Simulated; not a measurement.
# ThH2 (I4/mmm): exact exchange against the cheap answer (a further series)

Aim: see how the gap and pressure of ThH2 (I4/mmm) move with the amount and range of exact exchange, and what each run costs.

Program: an electronic-structure code. Level of theory: DFT at several levels, plane waves, PAW. These are calculated values, not measurements.

**1. Starting point**

Symmetry: I4/mmm, No. 139, tetragonal system. Conventional cell: a = 4.100 Å, b = 4.100 Å, c = 5.030 Å, α = 90.00°, β = 90.00°, γ = 90.00°. Around Th (site symmetry 4/mmm) lie 8 H at 2.40 Å. Around H (site symmetry -4m2) lie 4 Th at 2.40 Å.

As a file:

```
Th H
1.0
    -2.05000    2.05000    2.51500
     2.05000   -2.05000    2.51500
     2.05000    2.05000   -2.51500
Th H
1 2
Cartesian
  0.0000 0.0000 0.0000
  0.0000 2.0500 1.2575
  2.0500 0.0000 1.2575
```

At PBE, an earlier run found -3.32 GPa for this cell of 14.092 Å³/atom (8×8×8 mesh), no gap. The cell is stretched at this level.

All runs below keep this geometry.

Levels to run, all on a 6×6×6 mesh: revPBE0; CAM-B3LYP. Hardware: 4 threads of Arm Neoverse V1, shared host.

An earlier series ran PBE on this mesh: volume 14.092 Å³/atom, pressure -3.35 GPa, a metal on this mesh.

**2. revPBE0**

Contents of input.yaml:

```yaml
crystal:
  lattice:
    - [-2.0500008082, 2.0500008082, 2.5150009914]
    - [2.0500008082, -2.0500008082, 2.5150009914]
    - [2.0500008082, 2.0500008082, -2.5150009914]
  atoms:
    - { symbol: Th, position: [0.0, 0.0, 0.0] }
    - { symbol: H, position: [0.75, 0.25, 0.5] }
    - { symbol: H, position: [0.25, 0.75, 0.5] }
basis:
  ecutwfc: 420
  ecutrho_ratio: 4
kpoints:
  mp_grid: { grid: [6, 6, 6] }
hamiltonian:
  xc: revpbe0
scf:
  occupations: { method: gaussian, width: 0.05 }
  n_extra_bands: 10
output:
  forces: true
  stress: true
  eigenvalues: true
  populations: true
  hubbard: { sites: [{ species: Th, l: f }] }
  dos: { projected: true, de: 0.02 }
```

Command:

```sh
$ dft run input.yaml --threads 4 --pin off --max-ram 6144MiB --backend cpu --events-out ev --progress --plain --runs-dir out
```

What it wrote:

```text
Warning: output.stress: scf.convergence.dr2_threshold = 1e-7 eV (the SCF's general default) is looser than the 3e-10 eV advised for a printed stress (1e-10 eV for each atom of the cell: 3). What an SCF threshold leaves in a stress goes as its square root, and in the free energy as the threshold itself, and one threshold admits the most on a small cell: of the crystals measured, under no hybrid functional and no lock of the moments, on runs that ended without the residual-converged pass, on stresses that held no estimate of that error, the worst erred by over 100 MPa in a component at 1e-7 eV an atom and by under 5 at 1e-10. Set scf.convergence.dr2_threshold to 3e-10 eV or tighter. The threshold is an SCF's pass mark: one that does not reach it within its budget of iterations ends unconverged, or closes short of it on a stop that the run arms, and scf.convergence.dr2_threshold's page says what that costs each kind of run
Warning: output.stress: scf.exx.energy_threshold = 1e-6 eV is looser than the 3e-8 eV advised for a stress under a hybrid functional (1e-8 eV for each atom of the cell: 3). Every SCF of the exchange loop can meet its threshold on dr2 while the loop round them stops early: no threshold on dr2 bounds what that leaves in the stress. Set scf.exx.energy_threshold to 3e-8 eV or tighter. The threshold is the loop's pass mark: a loop that does not reach it within its budget of cycles ends unconverged, and scf.exx.energy_threshold's page has the law
Warning: RAYON_NUM_THREADS=4 ignored (pool sized by the plan → 4); use --threads N
Th: projections on atomic orbitals take those of the free atom [Xe 4f14 5d10] 5f0 6s2 6p6 6d2 7s2, of charge +0.00 (hamiltonian.pseudopotentials.projection_atoms); the dataset's partial waves leave at most 9.8e-5 of an orbital's norm unspanned inside its sphere
scf.n_extra_bands = 10 over 7 filled bands (N_el = 14.0): the run solves 17 bands
Engine: dft, aarch64-unknown-linux-gnu
Pseudopotentials: kind: paw
Pseudopotential: Th, paw, valence charge 12, recommended cutoff 420 eV (normal), Th.paw
Pseudopotential: H, paw, valence charge 1, recommended cutoff 420 eV (normal), H.paw
Functional definition: revPBE0
  parameter a = 0.25
  parameter kappa = 1.245
  parameter beta = 0.06672455060314922
  exchange = (1 - a)*pbe_x(kappa = kappa, mu = beta*pi^2/3) + a*exact_x
  correlation = pbe_c(beta = beta)
Crystal: 3 atoms, lattice volume = 42.277 Å³
Basis set: ecut = 420 eV, 845 PW (Γ), exchange–correlation on 54×54×54 points (8 copies of the dense FFT grid, shifted against one another)
Bands: 17, of which v1, the nominal top of the filled ones, is band 7 counted from 1 (6 counted from 0)
Symmetry: 16 space group operations
Space group: I4/mmm (ITA 139), of the structure as read, at distance tolerance 3.5e-5 Å
k-points: 30 of 216
Non-local potential: Th, projectors of the file, l = 0: 3, l = 1: 2, l = 2: 2, l = 3: 3
Non-local potential: H, projectors of the file, l = 0: 2, l = 1: 1
PAW form: soft (Blöchl's): semilocal exchange-correlation on the pseudo side does not see the compensation charge
PAW frozen core: Th, regenerated for the run's functional, and the local potential with it (the file was generated under x = pbe(κ = 0.804, μ = 0.2195149727645171), c = pbe(β = 0.06672455060314922))
PAW one-centre angular grid: Th, 590 points (default); XC on 64 Gauss nodes
PAW one-centre angular grid: H, 110 points (default); XC on 64 Gauss nodes
Initial density: superposition of atomic densities (neutral atoms: chi_scale 0, normalization atom), corrected by the library's trained network
Initial wavefunctions: pseudopotential atomic-orbital guess
Functional: x = revpbe(κ = 1.245, μ = 0.2195149727645171), c = pbe(β = 0.06672455060314922), warm-up for x = 0.75 revpbe(κ = 1.245, μ = 0.2195149727645171) + 0.25 exact, c = pbe(β = 0.06672455060314922)
SCF iter   1: F=—  HF=-13279.851549 eV  |F-HF|=—  |Δ(HF+E_count)|=         —  Δρ=3.61e-3  dr2=2.53e-3  ethr=1.77e-3  ⟨swp⟩=5.2  Hψ=2209  notcnv=0
preconditioner: auto → none  [insulator: Δε(μ)=0.061 eV  Ē_g=13.247 eV  σ=0.050 eV  W_gap=0.61  n_scr=12 (ndim 8)  ℏωp=19.8 eV  f_vac=0.000  D(μ)=1.46/eV (n_scr^D=14)]
SCF iter   2: F=—  HF=-13279.852956 eV  |F-HF|=—  |Δ(HF+E_count)|=   1.41e-3  Δρ=1.78e-3  dr2=4.25e-4  ethr=1.81e-5  ⟨swp⟩=3.3  Hψ=1298  notcnv=0  defer=1
iter 3 solved again at ethr=2.13e-7 eV; its pass at ethr=3.04e-6 eV (dr2=2.98e-5 eV) is discarded
SCF iter   3: F=—  HF=-13279.853424 eV  |F-HF|=—  |Δ(HF+E_count)|=   4.68e-4  Δρ=4.32e-4  dr2=3.16e-5  ethr=2.13e-7  ⟨swp⟩=3.5  Hψ=1641  notcnv=0
SCF iter   4: F=—  HF=-13279.853446 eV  |F-HF|=—  |Δ(HF+E_count)|=   2.22e-5  Δρ=4.09e-5  dr2=2.51e-7  ethr=2.13e-7  ⟨swp⟩=3.0  Hψ=810  notcnv=0
SCF iter   5: F=—  HF=-13279.853447 eV  |F-HF|=—  |Δ(HF+E_count)|=   6.33e-7  Δρ=1.77e-5  dr2=1.41e-7  ethr=1.79e-9  ⟨swp⟩=4.7  Hψ=1161  notcnv=0
SCF iter   6: F=—  HF=-13279.853447 eV  |F-HF|=—  |Δ(HF+E_count)|=   4.62e-8  Δρ=3.67e-6  dr2=7.15e-9  ethr=1.00e-9  ⟨swp⟩=3.3  Hψ=794  notcnv=0
SCF iter   7: F=-13279.853447 eV  HF=-13279.853447 eV  |F-HF|=3.11e-10  |Δ(HF+E_count)|=  2.84e-10  Δρ=8.55e-7  dr2=3.90e-10  ethr=5.10e-11  ⟨swp⟩=4.0  Hψ=1039  notcnv=0
SCF 1 converged in 7 iterations: F = -13279.853447 eV  dr2 = 3.90e-10
Initial density: handed on by an earlier stage of this run
Initial wavefunctions: those handed on with the density
Functional: x = 0.75 revpbe(κ = 1.245, μ = 0.2195149727645171) + 0.25 exact, c = pbe(β = 0.06672455060314922)
Frozen-core exchange: fock
iter 1 solved again at ethr=2.21e-4 eV; its pass at ethr=1.00e-1 eV (dr2=3.09e-2 eV) is discarded
SCF iter   1: F=—  HF=-13275.669345 eV  |F-HF|=—  |Δ(HF+E_count)|=         —  Δρ=7.87e-3  dr2=4.66e-2  ethr=2.21e-4  ⟨swp⟩=5.0  Hψ=2886  notcnv=0
eigensolver tolerance schedule calibrated: the retry pair's looser diagonalisation under-reported the residual by θ = 0.30 (0.11/decade); ethr = c·dr2/N_el runs at the constant in force after the calibration composes with the one it found (an armed cap, an earlier calibration), c = 8.1e-2
preconditioner: auto → none  [insulator: Δε(μ)=0.246 eV  Ē_g=8.743 eV  σ=0.050 eV  W_gap=0.88  n_scr=12 (ndim 8)  ℏωp=14.0 eV  f_vac=0.000  D(μ)=0.43/eV (n_scr^D=0)]
[... 4 lines left out ...]
SCF 2 converged in 5 iterations: F = -13275.647277 eV  dr2 = 5.62e-9
hybrid outer 1: dexx = +1.270e-2 eV, tail = 4.68e-3 eV
Frozen-core exchange: fock
[... 1 line left out ...]
preconditioner: auto → none  [insulator: Δε(μ)=0.362 eV  Ē_g=8.530 eV  σ=0.050 eV  W_gap=0.88  n_scr=12 (ndim 8)  ℏωp=14.0 eV  f_vac=0.000  D(μ)=0.43/eV (n_scr^D=0)]
SCF iter   2: F=—  HF=-13275.661854 eV  |F-HF|=—  |Δ(HF+E_count)|=   2.08e-4  Δρ=1.39e-4  dr2=6.60e-5  ethr=3.46e-6  ⟨swp⟩=3.4  Hψ=1188  notcnv=0
SCF iter   3: F=—  HF=-13275.661855 eV  |F-HF|=—  |Δ(HF+E_count)|=   8.55e-7  Δρ=5.65e-5  dr2=6.19e-5  ethr=3.49e-8  ⟨swp⟩=4.0  Hψ=1108  notcnv=0
SCF iter   4: F=-13275.662248 eV  HF=-13275.662255 eV  |F-HF|=7.02e-6  |Δ(HF+E_count)|=   4.00e-4  Δρ=1.24e-4  dr2=1.25e-5  ethr=1.19e-8  ⟨swp⟩=5.0  Hψ=1537  notcnv=0
SCF 3 stopped early in 4 iterations: F = -13275.662248 eV  dr2 = 1.25e-5
hybrid outer 2: dexx = +4.778e-4 eV, tail = 1.06e-4 eV, Δε = 8.39e-2 eV (about 7.21e-3 eV left of the loop's levels)
Frozen-core exchange: fock
SCF iter   1: F=—  HF=-13275.662013 eV  |F-HF|=—  |Δ(HF+E_count)|=         —  Δρ=6.20e-5  dr2=1.27e-5  ethr=9.95e-7  ⟨swp⟩=3.1  Hψ=1060  notcnv=0
preconditioner: auto → none  [insulator: Δε(μ)=0.361 eV  Ē_g=8.505 eV  σ=0.050 eV  W_gap=0.88  n_scr=12 (ndim 8)  ℏωp=14.0 eV  f_vac=0.000  D(μ)=0.43/eV (n_scr^D=0)]
SCF iter   2: F=—  HF=-13275.662013 eV  |F-HF|=—  |Δ(HF+E_count)|=   4.73e-7  Δρ=1.62e-5  dr2=1.09e-5  ethr=1.29e-8  ⟨swp⟩=3.8  Hψ=949  notcnv=0
SCF iter   3: F=—  HF=-13275.662261 eV  |F-HF|=—  |Δ(HF+E_count)|=   2.48e-4  Δρ=1.54e-5  dr2=1.98e-7  ethr=7.55e-10  ⟨swp⟩=4.4  Hψ=1350  notcnv=0  defer=2
SCF iter   4: F=—  HF=-13275.662261 eV  |F-HF|=—  |Δ(HF+E_count)|=   3.74e-8  Δρ=2.94e-6  dr2=1.09e-7  ethr=6.20e-10  ⟨swp⟩=2.8  Hψ=757  notcnv=0
SCF iter   5: F=-13275.662261 eV  HF=-13275.662261 eV  |F-HF|=2.94e-9  |Δ(HF+E_count)|=   7.73e-7  Δρ=3.79e-6  dr2=1.01e-8  ethr=2.34e-11  ⟨swp⟩=4.6  Hψ=1621  notcnv=0  defer=1
SCF 4 converged in 5 iterations: F = -13275.662261 eV  dr2 = 1.01e-8
  Residual-converged pass: ⟨swp⟩=2.8  Hψ=763  notcnv=0  max |occ|·‖R‖ = 2.4e-6 eV (tolerance 2.4e-6 eV)  dr2=1.01e-8  dr2_onsite=2.22e-10  max |Δocc| = 3.1e-13
hybrid outer 3: dexx = +9.125e-7 eV, tail = 2.00e-7 eV, Δε = 6.16e-3 eV (about 3.42e-4 eV left of the loop's levels)
Frozen-core exchange: fock
SCF iter   1: F=—  HF=-13275.662261 eV  |F-HF|=—  |Δ(HF+E_count)|=         —  Δρ=4.81e-6  dr2=9.64e-9  ethr=9.52e-10  ⟨swp⟩=4.6  Hψ=1129  notcnv=0
SCF iter   2: F=-13275.662261 eV  HF=-13275.662261 eV  |F-HF|=5.46e-11  |Δ(HF+E_count)|=   3.37e-9  Δρ=8.38e-7  dr2=5.52e-10  ethr=6.56e-11  ⟨swp⟩=2.7  Hψ=742  notcnv=0
SCF 5 converged in 2 iterations: F = -13275.662261 eV  dr2 = 5.52e-10
  Residual-converged pass: ⟨swp⟩=3.1  Hψ=933  notcnv=0  max |occ|·‖R‖ = 2.4e-6 eV (tolerance 2.4e-6 eV)  dr2=5.92e-10  dr2_onsite=4.81e-11  max |Δocc| = 4.7e-14
hybrid outer 4: dexx = +1.118e-9 eV, tail = 1.19e-9 eV, Δε = 8.71e-5 eV (about 3.28e-5 eV left of the loop's levels), ΔF = 5.08e-21 eV/Å (tail inf)
hybrid SCF converged: 4 outer / 16 inner (+7 warm-up), last move |dexx| = 1.12e-9 eV, tail = 1.19e-9 eV
Stability not checked: this state was not tested for a lower state beside it, because the functional holds exact exchange (a hybrid, or Hartree-Fock), whose exchange loop this test does not read (fock_operator; see scf.lower_state_search)
Free energy (F): -13275.662261 eV
Frozen-core exchange: fock
Harris-Foulkes:  -13275.662261 eV  (|F-HF|=5.46e-11)
Internal energy: -13275.661722 eV  (E = F + TS)
E sigma→0 (E₀):  -13275.661992 eV
Entropy (-TS):   -0.000539 eV (-0.180 meV/atom)
Fermi energy:    12.949186 eV
--- Per-component energies (eV) ---
  E_band       = -60.712100
  E_kinetic    = 250.010786
  E_local      = -387.232234  (includes V_loc(G=0)·N_el)
  E_nonlocal   = 155.770455
  E_hartree    = 94.675210
  E_xc         = -313.208463
  E_vxc        = -155.895400  (∫ρ·V_xc dr)
  E_exx        = -31.723020  (= α·E_x^exact, valence–valence)
  E_paw        = -12118.321287  (= ΣΔE_a)
  E_vpaw       = -49.267538  (= ΣTr[D̂ρ^β])
  E_aug_tail   = -0.002421  (compensation charges beyond the density's cutoff)
  E_ewald      = -925.345926
  E_core_change = -0.284825  (= ΣΔE_core)
  E_smearing   = -0.000539  (= −TS)
  E_closure    = 0.000003  (closes the sum)
  Σ components = -13275.662261   (vs F -13275.662261, Δ=0.00e0)
--- Forces (eV/Å), atoms counted from 1 ---
  atom   1  Th     0.00000000     0.00000000    -0.00000000
  atom   2  H      0.00000000     0.00000000     0.00000000
  atom   3  H      0.00000000     0.00000000     0.00000000
  max |Σ_I F_I| component: 8.47e-21 eV/Å
--- Stress (GPa, compression-positive) ---
       -4.384078       0.000000      -0.000000
        0.000000      -4.384078       0.000000
       -0.000000      -0.000000      -2.063625
  P = ⅓ Tr σ = -3.6106 GPa (-36.106 kbar)
--- Band table (eV; the first three rows and the last of 30) ---
  k-point 0: bands = ["-30.9011", "-7.0343", "-7.0343", "-6.9678", "2.8157", "7.9028", "12.5637", "12.5637", "14.1659", "14.9454", "14.9454", "15.2292", "15.8236", "16.6648", "16.7314", "16.7314", "16.9266"]
  k-point 1: bands = ["-30.8726", "-7.4794", "-7.0990", "-7.0892", "3.8882", "7.0080", "12.4172", "13.6782", "14.1805", "14.1957", "15.4904", "15.7405", "15.9553", "16.5783", "16.8809", "17.0903", "17.3614"]
  k-point 2: bands = ["-30.8152", "-8.2138", "-7.3389", "-7.1988", "5.8990", "6.2096", "10.0032", "14.6916", "15.1207", "15.7008", "15.8498", "16.0684", "16.2220", "16.7044", "17.4185", "17.9960", "18.0348"]
  k-point 29: bands = ["-30.7448", "-8.3154", "-7.6679", "-7.6679", "4.4603", "8.6621", "8.8700", "15.3274", "15.3274", "15.4499", "16.4638", "16.5271", "16.5271", "17.1866", "18.6442", "18.7676", "18.7676"]
--- Löwdin populations: 3 sites ---
  site symbol       q [e]
     0     Th     11.6814
     1      H      1.1343
     2      H      1.1343
  spilling = 0.003571 (of n_electrons = 14.000000)
--- Occupation matrices: 1 shell (Löwdin-built; ε = 2.00e-2, provisional) ---
  Th0 f_5F: site group D4h (4/mmm)
  Th0 f_5F -      Tr n = 0.1880  λ = 0.003 0.003 0.004 0.041 0.041 0.042 0.054  [3× xyz 0.33 (T2u 1.00) Eu(0.67) | 4× z3 0.25 (T1u 0.75) Eu(0.50)]
  Tr n, λ and their labels are of the run-group-symmetrised matrices; stabiliser: 32 of 32 elements of G0×{1,Θ} (closed), max defect 1.3e-16 at τ = 4.2e-3
```

It took 18 s on 4 threads of Arm Neoverse V1, shared host; peak memory 1.2 GiB.

This gives: volume 14.092 Å³/atom, pressure -3.61 GPa, metallic.

The density of states, summed over windows 1 eV wide (Fermi level at zero):

```
from  to  total  Th 5f  Th 6d  H 1s
  -7  -6   1.07   0.06   0.33  0.55
  -6  -5   1.22   0.10   0.27  0.72
  -5  -4   0.02   0.00   0.00  0.01
  -4  -3   0.20   0.01   0.17  0.01
  -3  -2   0.69   0.04   0.58  0.01
  -2  -1   0.79   0.09   0.63  0.01
  -1   0   0.31   0.04   0.25  0.00
   0   1   0.92   0.25   0.60  0.01
   1   2   2.34   1.12   1.02  0.03
   2   3   4.28   3.37   0.70  0.03
```

Below -7 eV the file holds 1.7 more states, down to its end at -10 eV.

[end of part 1 of 2]
